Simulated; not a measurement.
RuSe2:

```
Ru Se
1.0
     1.91005    1.10277    5.77481
    -1.91005    1.10277    5.77481
     0.00000   -2.20554    5.77481
Ru Se
1 2
Direct
  0.00000 0.00000 0.00000
  0.25200 0.25200 0.25200
  0.74800 0.74800 0.74800
```

The cell was built by a generator and needn't be a form met in nature.

Base run:

| Item | Value |
| --- | --- |
| Program | unnamed code |
| Functional | LDA |
| Potentials or basis | built-in PAW |
| Cutoff | 420 eV (not typed: the program's choice for these potentials) |
| k mesh | 6 × 6 × 6 |
| Occupations | gaussian, width 0.05 eV |
| Spin | collinear spin, ferromagnetic start |
| Starting moments | [1.0, 0.0, 0.0] μB |
| Hubbard terms | Ru d U = 3 eV |

Its results: pressure -12.2 GPa; site moments Ru +1.50; Se +0.07 μB; largest force 1.012 eV/Å.

Q: The run is repeated on the same cell with these changes: moments at the start from [1.0, 0.0, 0.0] to [3.0, 0.0, 0.0]; fixed moment from none to 3 μB. What comes out?

A: Pressure -8.5 GPa; site moments Ru +2.04; Se +0.20 μB; largest force 0.524 eV/Å.

Caveats: the magnetic or orbital state may not be the lowest; the PAW data sets come from PBE, with cores solved anew for the run's functional, which leaves a small shift of forces and pressure; forces of over 1 eV/Å show positions far from the minimum, so gaps and moduli don't describe the material at rest (some runs); the total moment is fixed, so each spin has its own Fermi level (some runs); the thresholds are loose for stress (some runs).

Run times: of two timed runs behind this (LDA+U single point; inputs of 3 atoms), the shorter needed 56 s of wall time and the longer 4.1 min, on 2 threads of Arm Neoverse V1. Launch command: `dft run input.yaml --threads 2 --pin off --max-ram 5632MiB --backend cpu --events-out ev --progress --plain --runs-dir out`. The hosts were shared, so the times are rough. The program was a development build.
